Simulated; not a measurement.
Computed with an electronic-structure code, DFT PBE, scalar-relativistic, plane waves, PAW. Cutoff 420 eV, Γ-centred meshes of about 0.25 Å⁻¹ or finer for metals and 0.3 Å⁻¹ for insulators (2π included), Gaussian smearing. No spin polarisation.

All energies are static (0 K, no zero-point motion).

Two relaxed structures of Ge2Pt3:

A. Space group R32 (No. 155), trigonal, a = 6.402 Å, c = 7.945 Å. Around Ge lie 3 Pt at 2.46 Å and 3 Pt at 2.65 Å; around Pt lie 2 Ge at 2.46 Å, 2 Ge at 2.65 Å and 4 Pt at 2.76–2.92 Å.

B. Space group P-3m1 (No. 164), trigonal, a = 4.238 Å, c = 5.644 Å. Ge has 4 Pt at 2.48–2.58 Å and 4 Pt at 3.00–3.07 Å; Pt on a site of symmetry -3m is surrounded by 6 Pt at 2.79 Å and 6 Ge at 3.00 Å; Pt on a site of symmetry 3m has 4 Ge at 2.48–2.58 Å, 3 Pt at 2.79 Å and 1 Ge at 3.07 Å.

Problem. Which is lower in energy, and by how much?

Solution. A is lower, by 7 meV/atom. A has space group R32 (No. 155), 18.8 Å³/atom and no gap on its mesh; B has space group P-3m1 (No. 164), 17.6 Å³/atom and no gap. Counting Ge atoms around Pt (those within 1.25 times the shortest such distance or 1.15 times the sum of covalent radii; a plus sign parts nearer from farther groups; a slash parts the counts of unlike sites), A has Pt 4 and B has Pt 4+1/6. The lower one is the more open, so pressure narrows the difference. Both come from trial cells of a structure search, whose lowest cell (P-4m2, 17.0 Å³/atom) lies 58 meV/atom below the lower of the two. The part of the Crystallography Open Database at hand lists Ge2Pt3 in space group No. 62, which no cell shown has.

For metals, differences of a few meV/atom aren't resolved. These runs have no spin–orbit coupling, which can matter for Pt. Cells relaxed within their symmetry can be saddle points. Some structure types and database cells were kept out of the candidates from the start, so a known form may be missing.

The two trigonal cells are best read as nearly degenerate, with different bonding balances. In A, every Pt has short contacts to Ge, which favours mixing of Pt 5d with Ge 4p states. B divides the work: one kind of Pt keeps close Ge neighbours, while the other has Ge only at 3.00 Å, too far for a full Pt–Ge bond, and relies mainly on six Pt at 2.79 Å, close to the spacing in elemental platinum. Stronger Pt–Pt bonding and denser packing in B probably offset most of what it loses in Pt–Ge bonding, though the total energies don't separate these terms.

Neither cell is a candidate ground state, since the P-4m2 cell lies well below both. That cell is also the densest of the three, so moderate compression should favour it further, even as it helps B relative to A. The order of A and B therefore bears on competition between metastable arrangements at most, and doesn't explain the structure that Ge2Pt3 adopts in experiment.

Run times: 3 of the runs behind this (PBE cell relaxation; inputs of 5 atoms) took 2.2 to 5.7 min of wall time each, on one thread of Intel Xeon at 2.5 GHz (Skylake/Cascade Lake). Launch command: `dft run input.yaml --threads 1 --pin off --max-ram 2560MiB --backend cpu --events-out ev --progress --plain --runs-dir out`. The hosts were shared, and the program was a development build.
